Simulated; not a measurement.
All cells: G0W0@PBE, full frequency by contour deformation, hard PAW set made for 700 eV, band sums completed; response cutoff 200 eV, empty bands to 110 eV before completion, primitive cells on a 4×4×4 mesh, no spin-orbit coupling. Band edges are those of the mesh. The build that completes the sums treats q → 0 its own way. The mesh is coarse, the sums aren't at the basis limit and many cells are compressed or hypothetical, so the values aren't those of the ambient crystals.

Task: Order these cells by the G0W0 correction to the gap between the Kohn-Sham band edges, largest first.
A. NaCl (Fm-3m), 2 atoms, 15.3 Å³ an atom
B. SnO2 (Fm-3m), 3 atoms, 9.6 Å³ an atom
C. HfO₂ (Fm-3m), 3 atoms, 10.0 Å³ an atom
D. LiBr (Fm-3m), 2 atoms, 20.1 Å³ an atom

Result: A (3.01 eV), D (2.37 eV), C (1.83 eV), B (1.62 eV).

This ran on a trial build of the method. Model cells at fixed atoms, which needn't be the relaxed known crystals.
